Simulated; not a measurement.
HoSb under compression: one row to predict

The cell was reached from a generator's guess, though it ends in a space group that the part of the Crystallography Open Database at hand lists for this formula.

Computed with an electronic-structure code, DFT PBE, scalar-relativistic, plane waves, PAW, and for the lanthanide a 4f-in-core norm-conserving potential. Settings of the last relaxation (2-atom cell): 690 eV, 12×12×12 k points, Gaussian smearing of 0.10 eV, no spin polarisation.

```cif
data_structure
_symmetry_space_group_name_H-M 'Fm-3m'
_symmetry_Int_Tables_number 225
_cell_length_a 6.1640
_cell_length_b 6.1640
_cell_length_c 6.1640
_cell_angle_alpha 90.000
_cell_angle_beta 90.000
_cell_angle_gamma 90.000
_cell_volume 234.20
loop_
_atom_site_label
_atom_site_type_symbol
_atom_site_symmetry_multiplicity
_atom_site_Wyckoff_symbol
_atom_site_fract_x
_atom_site_fract_y
_atom_site_fract_z
_atom_site_occupancy
Ho1 Ho 4 b 0.50000 0.00000 0.00000 1
Sb1 Sb 4 a 0.00000 0.00000 0.00000 1
```

The cell was set to several volumes, with shape and atoms relaxed at each where symmetry leaves them free. Pressure is positive in compression, and energies count from the lowest row. No row has a gap on its mesh.

| row | V (Å³/atom) | P (GPa) | ΔE (meV/atom) |
| --- | --- | --- | --- |
| 1 | 25.762 | 10.25 | 101.3 |
| 2 | 26.640 | 7.08 | 54.0 |
| 3 | 27.519 | ? | ? |
| 4 | 28.397 | 2.02 | 5.4 |
| 5 | 29.275 | 0.00 | 0.0 |
| 6 | 30.153 | -1.74 | 4.9 |
| 7 | 31.032 | -3.23 | 18.6 |
| 8 | 32.203 | -4.89 | 48.6 |

Task: Find B = −V·ΔP/ΔV from rows 4 and 6 and from rows 1 and 2, and from the two its slope B′ and its value B0 at zero pressure.

Result: Rows 4 and 6 give −(28.397 + 30.153)/2 × (-1.74 − (2.02))/(30.153 − 28.397) = 62.7 GPa at a mean pressure of 0.14 GPa. Rows 1 and 2 give −(25.762 + 26.640)/2 × (7.08 − (10.25))/(26.640 − 25.762) = 94.6 GPa at a mean pressure of 8.66 GPa. So B′ = (94.6 − 62.7)/(8.66 − (0.14)) = 3.74 and B0 = 62.7 − 3.74 × (0.14) = 62.2 GPa. A third-order Birch–Murnaghan fit to all the energies gives B0 = 62.3 GPa and B′ = 4.0.

Task: Estimate the pressure and energy of row 3.

Result: From row 5, V0 = 29.275 × (1 + (0.00)/62.2) = 29.275 Å³/atom. Murnaghan's form P = (B0/B′)·[(V0/V)^B′ − 1] gives (62.2/3.74) × [(29.275/27.519)^3.74 − 1] = 4.33 GPa; the computed pressure is 4.36 GPa, so the estimate is off by -0.03 GPa. The work of compression from row 4, with the mean of the two pressures, gives ΔE = 5.4 + (4.33 + 2.02)/2 × (28.397 − 27.519)/160.2 × 1000 = 22.8 meV/atom (1 eV/Å³ = 160.2 GPa); the computed value is 22.8 meV/atom.

These runs have no spin–orbit coupling, which can matter for Sb. All volumes keep the k mesh of the relaxed cell. A later test with randomly moved atoms came back to the same energy, though modes that don't fit the test's cell weren't probed.

The lanthanide is trivalent by construction, without f bands, f moments or other valences.

Run times: 9 of the runs behind this (inputs of 2 atoms; 1 unconverged or failed) lasted 3.3 to 41 s of wall time each (median 3.9 s), on one thread of AMD EPYC 9R45 (Zen 5). Among them: PBE single point (7 runs), 3.3 to 4.8 s each; PBE cell relaxation, 12 s. Launch command: `dft run input.yaml --threads 1 --pin off --max-ram 2816MiB --backend cpu --events-out ev --progress --plain --runs-dir out`. This isn't a like-for-like benchmark. The hosts were shared, so the times are rough. The program was a development build.
